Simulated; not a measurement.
# YbSi2 (AlB2 type): exact exchange against the cheap answer (a further series), part 2 of 3

How far do hybrid functionals move YbSi2 (AlB2 type) from its cheap description, and at what price?

unnamed code; DFT at several levels, plane waves, PAW. The steps go on from the part before.

### Step 3. ωPBEh

File input.yaml:

```yaml
crystal:
  lattice:
    - [3.9458968781, 1.0e-10, 0.0]
    - [-1.9729484391, 3.4172469371, 0.0]
    - [0.0, 0.0, 3.7192682528]
  atoms:
    - { symbol: Yb, position: [0.0, 0.0, 0.0] }
    - { symbol: Si, position: [0.3333333333, 0.6666666667, 0.5] }
    - { symbol: Si, position: [0.6666666667, 0.3333333333, 0.5] }
basis:
  ecutwfc: 420
  ecutrho_ratio: 4
kpoints:
  mp_grid: { grid: [6, 6, 6] }
hamiltonian:
  xc: wpbeh
scf:
  occupations: { method: gaussian, width: 0.05 }
  n_extra_bands: 10
output:
  forces: true
  stress: true
  eigenvalues: true
  populations: true
  hubbard: { sites: [{ species: Yb, l: f }] }
  dos: { projected: true, de: 0.02 }
```

On the command line:

```bash
dft run input.yaml --threads 4 --pin off --max-ram 6144MiB --backend cpu --events-out ev --progress --plain --runs-dir out
```

What it wrote:

```text
Warning: output.stress: scf.convergence.dr2_threshold = 1e-7 eV (the SCF's general default) is looser than the 3e-10 eV advised for a printed stress (1e-10 eV for each atom of the cell: 3). What an SCF threshold leaves in a stress goes as its square root, and in the free energy as the threshold itself, and one threshold admits the most on a small cell: of the crystals measured, under no hybrid functional and no lock of the moments, on runs that ended without the residual-converged pass, on stresses that held no estimate of that error, the worst erred by over 100 MPa in a component at 1e-7 eV an atom and by under 5 at 1e-10. Set scf.convergence.dr2_threshold to 3e-10 eV or tighter. The threshold is an SCF's pass mark: one that does not reach it within its budget of iterations ends unconverged, or closes short of it on a stop that the run arms, and scf.convergence.dr2_threshold's page says what that costs each kind of run
Warning: output.stress: scf.exx.energy_threshold = 1e-6 eV is looser than the 3e-8 eV advised for a stress under a hybrid functional (1e-8 eV for each atom of the cell: 3). Every SCF of the exchange loop can meet its threshold on dr2 while the loop round them stops early: no threshold on dr2 bounds what that leaves in the stress. Set scf.exx.energy_threshold to 3e-8 eV or tighter. The threshold is the loop's pass mark: a loop that does not reach it within its budget of cycles ends unconverged, and scf.exx.energy_threshold's page has the law
Warning: RAYON_NUM_THREADS=4 ignored (pool sized by the plan → 4); use --threads N
Yb: projections on atomic orbitals take those of the free atom [Kr 4d10] 4f14 5s2 5p6 5d0 6s2, of charge +0.00 (hamiltonian.pseudopotentials.projection_atoms); the dataset's partial waves leave at most 1.5e-4 of an orbital's norm unspanned inside its sphere
scf.n_extra_bands = 10 over 16 filled bands (N_el = 32.0): the run solves 26 bands
Engine: dft, aarch64-unknown-linux-gnu
Pseudopotentials: kind: paw
Pseudopotential: Yb, paw, valence charge 24, recommended cutoff 420 eV (normal), Yb.paw
Pseudopotential: Si, paw, valence charge 4, recommended cutoff 420 eV (normal), Si.paw
Functional definition: wPBEh
  parameter a = 0.25
  parameter omega = 0.11/bohr
  exchange = wpbe_x - a*pbe_x_sr(omega) + a*exact_x_sr(omega)
  correlation = pbe_c
Crystal: 3 atoms, lattice volume = 50.151 Å³
Basis set: ecut = 420 eV, 997 PW (Γ), exchange–correlation on 54×54×50 points (8 copies of the dense FFT grid, shifted against one another)
Bands: 26, of which v1, the nominal top of the filled ones, is band 16 counted from 1 (15 counted from 0)
Symmetry: 24 space group operations
Space group: P6/mmm (ITA 191), of the structure as read, at distance tolerance 3.7e-5 Å
k-points: 28 of 216
Non-local potential: Yb, projectors of the file, l = 0: 3, l = 1: 2, l = 2: 2, l = 3: 3
Non-local potential: Si, projectors of the file, l = 0: 2, l = 1: 2, l = 2: 2
PAW form: soft (Blöchl's): semilocal exchange-correlation on the pseudo side does not see the compensation charge
PAW frozen core: Yb, regenerated for the run's functional, and the local potential with it (the file was generated under x = pbe(κ = 0.804, μ = 0.2195149727645171), c = pbe(β = 0.06672455060314922))
PAW frozen core: Si, regenerated for the run's functional, and the local potential with it (the file was generated under x = pbe(κ = 0.804, μ = 0.2195149727645171), c = pbe(β = 0.06672455060314922))
PAW one-centre angular grid: Yb, 590 points (default); XC on 96 Gauss nodes
PAW one-centre angular grid: Si, 110 points (default); XC on 64 Gauss nodes
Initial density: superposition of atomic densities (neutral atoms: chi_scale 0, normalization atom), corrected by the library's trained network
Initial wavefunctions: pseudopotential atomic-orbital guess
Functional: x = wpbeh, c = pbe(β = 0.06672455060314922), warm-up for x = wpbeh + 0.25 (exact − pbe) at short range (hse, ω = 0.20786987370883472 Å⁻¹), c = pbe(β = 0.06672455060314922); HSE06 as its authors and Libxc compose it (pw.x's `hse`: `xc: hse06`)
SCF iter   1: F=—  HF=-15060.219773 eV  |F-HF|=—  |Δ(HF+E_count)|=         —  Δρ=7.97e-3  dr2=2.64e-2  ethr=1.77e-3  ⟨swp⟩=7.1  Hψ=3302  notcnv=0
preconditioner: auto → none  [insulator: Δε(μ)=0.077 eV  Ē_g=12.435 eV  σ=0.050 eV  W_gap=0.71  n_scr=20 (ndim 8)  ℏωp=28.7 eV  f_vac=0.000  D(μ)=1.41/eV (n_scr^D=8)]
SCF iter   2: F=—  HF=-15060.217050 eV  |F-HF|=—  |Δ(HF+E_count)|=   2.72e-3  Δρ=3.32e-3  dr2=4.68e-3  ethr=8.24e-5  ⟨swp⟩=4.4  Hψ=1545  notcnv=0  defer=22
iter 3 solved again at ethr=1.89e-7 eV; its pass at ethr=1.46e-5 eV (dr2=6.03e-5 eV) is discarded
SCF iter   3: F=—  HF=-15060.216773 eV  |F-HF|=—  |Δ(HF+E_count)|=   2.77e-4  Δρ=2.54e-4  dr2=2.90e-5  ethr=1.89e-7  ⟨swp⟩=4.5  Hψ=3107  notcnv=0  defer=1
eigensolver tolerance schedule: the retry pair's looser diagonalisation over-reported the residual by 1.08 of it (diagonalisation noise at 1.11 of the residual, at the tolerance the schedule requests for it); recorded, not acted on — ethr = c·dr2/N_el stays at c = 1.0e-1
SCF iter   4: F=—  HF=-15060.216763 eV  |F-HF|=—  |Δ(HF+E_count)|=   9.77e-6  Δρ=5.07e-5  dr2=6.94e-7  ethr=9.08e-8  ⟨swp⟩=3.1  Hψ=1460  notcnv=0
SCF iter   5: F=—  HF=-15060.216763 eV  |F-HF|=—  |Δ(HF+E_count)|=   5.07e-7  Δρ=1.14e-5  dr2=3.70e-8  ethr=2.17e-9  ⟨swp⟩=3.2  Hψ=1382  notcnv=0
SCF iter   6: F=—  HF=-15060.216764 eV  |F-HF|=—  |Δ(HF+E_count)|=   5.50e-8  Δρ=2.63e-6  dr2=2.77e-9  ethr=1.16e-10  ⟨swp⟩=4.4  Hψ=1799  notcnv=0
SCF iter   7: F=-15060.216764 eV  HF=-15060.216764 eV  |F-HF|=5.82e-11  |Δ(HF+E_count)|=  5.82e-10  Δρ=4.46e-7  dr2=7.45e-11  ethr=8.67e-12  ⟨swp⟩=3.4  Hψ=1425  notcnv=0
SCF 1 converged in 7 iterations: F = -15060.216764 eV  dr2 = 7.45e-11
Initial density: handed on by an earlier stage of this run
Initial wavefunctions: those handed on with the density
Functional: x = wpbeh + 0.25 (exact − pbe) at short range (hse, ω = 0.20786987370883472 Å⁻¹), c = pbe(β = 0.06672455060314922); HSE06 as its authors and Libxc compose it (pw.x's `hse`: `xc: hse06`)
Exchange kernel: α = 0.2500, screened, ω = 0.2079 Å⁻¹, Wigner–Seitz truncation, v(0) = 1046.6024 eV·Å³, q-mesh 6×6×6, nearest image of the exchange supercell L = 22.32 Å, pair-density grid 18×18×15, without the augmentation charges, whose exchange is taken in its separable form by FFT convolution over the k-point mesh (sized by the pseudopotential files, 24×24×25 at the most), smooth part of the exact exchange by density-matrix convolution
Frozen-core exchange: fock
iter 1 solved again at ethr=5.26e-3 eV; its pass at ethr=1.00e-1 eV (dr2=1.68e0 eV) is discarded
SCF iter   1: F=—  HF=-15060.133192 eV  |F-HF|=—  |Δ(HF+E_count)|=         —  Δρ=6.23e-2  dr2=1.97e0  ethr=5.26e-3  ⟨swp⟩=2.0  Hψ=2912  notcnv=0
preconditioner: auto → none  [insulator: Δε(μ)=0.084 eV  Ē_g=15.268 eV  σ=0.050 eV  W_gap=0.66  n_scr=20 (ndim 8)  ℏωp=28.7 eV  f_vac=0.000  D(μ)=1.00/eV (n_scr^D=8)]
[... 8 lines left out ...]
SCF iter  10: F=—  HF=-15059.523968 eV  |F-HF|=—  |Δ(HF+E_count)|=   1.71e-3  Δρ=1.32e-4  dr2=1.89e-4  ethr=2.28e-6  ⟨swp⟩=4.0  Hψ=1818  notcnv=0
SCF iter  11: F=—  HF=-15059.524673 eV  |F-HF|=—  |Δ(HF+E_count)|=   7.05e-4  Δρ=6.93e-4  dr2=2.13e-4  ethr=4.34e-8  ⟨swp⟩=4.4  Hψ=2200  notcnv=0
SCF iter  12: F=-15059.524618 eV  HF=-15059.524621 eV  |F-HF|=3.46e-6  |Δ(HF+E_count)|=   5.18e-5  Δρ=8.68e-5  dr2=5.16e-6  ethr=4.34e-8  ⟨swp⟩=4.1  Hψ=1860  notcnv=0
SCF 2 stopped early in 12 iterations: F = -15059.524618 eV  dr2 = 5.16e-6
hybrid outer 1: dexx = +3.103e-2 eV, tail = 3.15e-4 eV
Exchange kernel: α = 0.2500, screened, ω = 0.2079 Å⁻¹, Wigner–Seitz truncation, v(0) = 1046.6024 eV·Å³, q-mesh 6×6×6, nearest image of the exchange supercell L = 22.32 Å, pair-density grid 18×18×15, without the augmentation charges, whose exchange is taken in its separable form by FFT convolution over the k-point mesh (sized by the pseudopotential files, 24×24×25 at the most), smooth part of the exact exchange by density-matrix convolution
Frozen-core exchange: fock
SCF iter   1: F=—  HF=-15059.523134 eV  |F-HF|=—  |Δ(HF+E_count)|=         —  Δρ=3.69e-4  dr2=3.53e-5  ethr=4.92e-6  ⟨swp⟩=3.5  Hψ=1606  notcnv=0
preconditioner: auto → none  [insulator: Δε(μ)=0.105 eV  Ē_g=14.207 eV  σ=0.050 eV  W_gap=0.72  n_scr=20 (ndim 8)  ℏωp=28.7 eV  f_vac=0.000  D(μ)=0.85/eV (n_scr^D=2)]
SCF iter   2: F=—  HF=-15059.523127 eV  |F-HF|=—  |Δ(HF+E_count)|=   6.38e-6  Δρ=8.10e-5  dr2=1.33e-6  ethr=9.41e-8  ⟨swp⟩=3.9  Hψ=1450  notcnv=0
SCF iter   3: F=—  HF=-15059.523131 eV  |F-HF|=—  |Δ(HF+E_count)|=   3.47e-6  Δρ=1.61e-5  dr2=8.85e-8  ethr=2.32e-9  ⟨swp⟩=4.1  Hψ=1832  notcnv=0  defer=1
SCF iter   4: F=—  HF=-15059.523131 eV  |F-HF|=—  |Δ(HF+E_count)|=   3.67e-8  Δρ=5.83e-6  dr2=1.90e-8  ethr=2.36e-10  ⟨swp⟩=3.9  Hψ=1794  notcnv=0  defer=4
SCF iter   5: F=-15059.523131 eV  HF=-15059.523131 eV  |F-HF|=1.24e-10  |Δ(HF+E_count)|=   2.34e-9  Δρ=9.35e-7  dr2=7.95e-10  ethr=4.68e-11  ⟨swp⟩=3.6  Hψ=1414  notcnv=0  defer=2
SCF 3 converged in 5 iterations: F = -15059.523131 eV  dr2 = 7.95e-10
  Residual-converged pass: ⟨swp⟩=3.9  Hψ=1768  notcnv=0  max |occ|·‖R‖ = 2.4e-6 eV (tolerance 2.4e-6 eV)  dr2=7.19e-10  dr2_onsite=4.10e-10  max |Δocc| = 2.1e-11
hybrid outer 2: dexx = +4.735e-6 eV, tail = 1.64e-6 eV, Δε = 1.42e-2 eV (about 1.34e-3 eV left of the loop's levels)
Exchange kernel: α = 0.2500, screened, ω = 0.2079 Å⁻¹, Wigner–Seitz truncation, v(0) = 1046.6024 eV·Å³, q-mesh 6×6×6, nearest image of the exchange supercell L = 22.32 Å, pair-density grid 18×18×15, without the augmentation charges, whose exchange is taken in its separable form by FFT convolution over the k-point mesh (sized by the pseudopotential files, 24×24×25 at the most), smooth part of the exact exchange by density-matrix convolution
Frozen-core exchange: fock
SCF iter   1: F=—  HF=-15059.523131 eV  |F-HF|=—  |Δ(HF+E_count)|=         —  Δρ=8.05e-6  dr2=4.01e-8  ethr=2.56e-8  ⟨swp⟩=3.9  Hψ=1515  notcnv=0
preconditioner: auto → none  [insulator: Δε(μ)=0.105 eV  Ē_g=14.210 eV  σ=0.050 eV  W_gap=0.72  n_scr=20 (ndim 8)  ℏωp=28.7 eV  f_vac=0.000  D(μ)=0.85/eV (n_scr^D=2)]
SCF iter   2: F=-15059.523131 eV  HF=-15059.523131 eV  |F-HF|=2.55e-11  |Δ(HF+E_count)|=   8.17e-9  Δρ=8.10e-7  dr2=1.09e-9  ethr=1.16e-10  ⟨swp⟩=3.5  Hψ=1508  notcnv=0
SCF 4 converged in 2 iterations: F = -15059.523131 eV  dr2 = 1.09e-9
  Residual-converged pass: ⟨swp⟩=3.9  Hψ=1762  notcnv=0  max |occ|·‖R‖ = 2.4e-6 eV (tolerance 2.4e-6 eV)  dr2=1.11e-9  dr2_onsite=6.39e-11  max |Δocc| = 7.4e-11
hybrid outer 3: dexx = +7.271e-9 eV, tail = 3.05e-9 eV, Δε = 5.57e-4 eV (about 8.12e-5 eV left of the loop's levels), ΔF = 1.11e-16 eV/Å (tail 1.10e-16)
at 1 of the mixer's solves, all of them in the SCFs whose states led to this one, it left a direction of its history that read negative out of its fit and stepped the other way along it
hybrid SCF converged: 3 outer / 19 inner (+7 warm-up), last move |dexx| = 7.27e-9 eV, tail = 3.05e-9 eV
Stability not checked: this state was not tested for a lower state beside it, because the functional holds exact exchange (a hybrid, or Hartree-Fock), whose exchange loop this test does not read (fock_operator; see scf.lower_state_search)
Free energy (F): -15059.523131 eV
Frozen-core exchange: fock
Harris-Foulkes:  -15059.523131 eV  (|F-HF|=2.55e-11)
Internal energy: -15059.522071 eV  (E = F + TS)
E sigma→0 (E₀):  -15059.522601 eV
Entropy (-TS):   -0.001060 eV (-0.353 meV/atom)
Fermi energy:    13.937560 eV
--- Per-component energies (eV) ---
  E_band       = 105.559334
  E_kinetic    = 446.011471
  E_local      = -6329.934059  (includes V_loc(G=0)·N_el)
  E_nonlocal   = 589.967865
  E_hartree    = 2820.297162
  E_xc         = -225.293192
  E_vxc        = -243.479587  (∫ρ·V_xc dr)
  E_exx        = -108.789300  (= α·E_x^exact, valence–valence)
  E_paw        = -8307.276328  (= ΣΔE_a)
  E_vpaw       = 219.977527  (= ΣTr[D̂ρ^β])
  E_aug_tail   = 0.000015  (compensation charges beyond the density's cutoff)
  E_ewald      = -3945.971798
  E_core_change = 1.466095  (= ΣΔE_core)
  E_smearing   = -0.001060  (= −TS)
  E_closure    = -0.000004  (closes the sum)
  Σ components = -15059.523131   (vs F -15059.523131, Δ=-1.82e-12)
--- Forces (eV/Å), atoms counted from 1 ---
  atom   1  Yb     0.00000000     0.00000000     0.00000000
  atom   2  Si     0.00000000     0.00000000     0.00000000
  atom   3  Si    -0.00000000    -0.00000000     0.00000000
  max |Σ_I F_I| component: 9.25e-18 eV/Å
--- Stress (GPa, compression-positive) ---
        9.829306       0.000000       0.000000
        0.000000       9.829306       0.000000
        0.000000       0.000000      11.875555
  P = ⅓ Tr σ = 10.5114 GPa (105.114 kbar)
--- Band table (eV; the first three rows and the last of 28) ---
  k-point 0: bands = ["-39.2927", "-10.5984", "-10.4813", "-10.4813", "-0.5239", "9.8571", "9.8571", "11.2628", "11.6992", "11.9649", "11.9649", "12.2171", "12.2296", "12.2296", "12.8321", "13.0543", "13.9050", "15.7130", "15.7130", "19.2434", "19.2434", "19.6917", "20.7783", "20.7783", "21.1335", "23.1250"]
  k-point 1: bands = ["-39.2907", "-10.6978", "-10.4720", "-10.4720", "-0.1791", "9.6306", "10.0174", "10.0174", "11.7909", "11.9924", "11.9924", "12.1879", "12.2179", "12.2964", "12.2964", "14.0637", "14.7925", "14.7925", "15.2293", "18.9142", "18.9142", "20.1303", "20.6864", "20.6864", "21.0022", "25.2891"]
  k-point 2: bands = ["-39.2865", "-10.8869", "-10.4532", "-10.4532", "0.6351", "7.4626", "10.3631", "10.3631", "11.9633", "12.0856", "12.0856", "12.1136", "12.2195", "12.5311", "12.5311", "13.6147", "13.6147", "14.5703", "16.8212", "16.8212", "17.9045", "18.3701", "23.3886", "23.3886", "23.9132", "25.6762"]
  k-point 27: bands = ["-39.2760", "-10.8505", "-10.6123", "-10.6123", "3.5382", "3.5382", "8.1609", "10.4900", "10.4900", "12.0846", "12.1369", "12.1633", "12.1633", "12.2390", "12.2390", "12.2448", "15.7763", "18.1766", "18.1766", "19.1987", "21.3466", "21.3466", "21.9243", "23.4489", "23.4489", "27.9815"]
--- Löwdin populations: 3 sites ---
  site symbol       q [e]
     0     Yb     24.3924
     1     Si      3.7422
     2     Si      3.7422
  spilling = 0.003851 (of n_electrons = 32.000000)
--- Occupation matrices: 1 shell (Löwdin-built; ε = 2.00e-2, provisional) ---
  Yb0 f_4F: site group D6h (6/mmm)
  Yb0 f_4F -      Tr n = 6.9220  λ = 0.979 0.979 0.991 0.992 0.993 0.993 0.996  [7× z3 0.14 E1u(0.29)]
  Tr n, λ and their labels are of the run-group-symmetrised matrices; stabiliser: 48 of 48 elements of G0×{1,Θ} (closed), max defect 5.8e-15 at τ = 4.2e-3
```

Run time: 25 s. Hardware: 4 threads of Arm Neoverse V1, shared host; peak memory 1.7 GiB.

Result: volume 16.717 Å³/atom, pressure 10.51 GPa, a metal on this mesh.

The density of states, summed over windows 1 eV wide (Fermi level at zero):

```
from  to  total  Yb 4f  Si 3p  Yb 5d
  -7  -6   0.55   0.01   0.37   0.08
  -6  -5   1.39   0.03   1.07   0.15
  -5  -4   1.11   0.04   0.87   0.14
  -4  -3   0.86   0.06   0.61   0.14
  -3  -2   1.87   0.65   0.69   0.43
  -2  -1  13.72  12.85   0.45   0.34
  -1   0   0.92   0.19   0.28   0.36
   0   1   0.92   0.06   0.35   0.23
   1   2   1.33   0.05   0.52   0.32
   2   3   1.15   0.02   0.39   0.39
   3   4   1.57   0.01   0.34   0.62
   4   5   1.56   0.01   0.35   0.53
   5   6   1.93   0.00   0.46   0.81
```

The projection uses the shells of the potentials' files: it has no valence p orbitals on Yb, so such weight is missing from the shares.

[end of part 2 of 3]
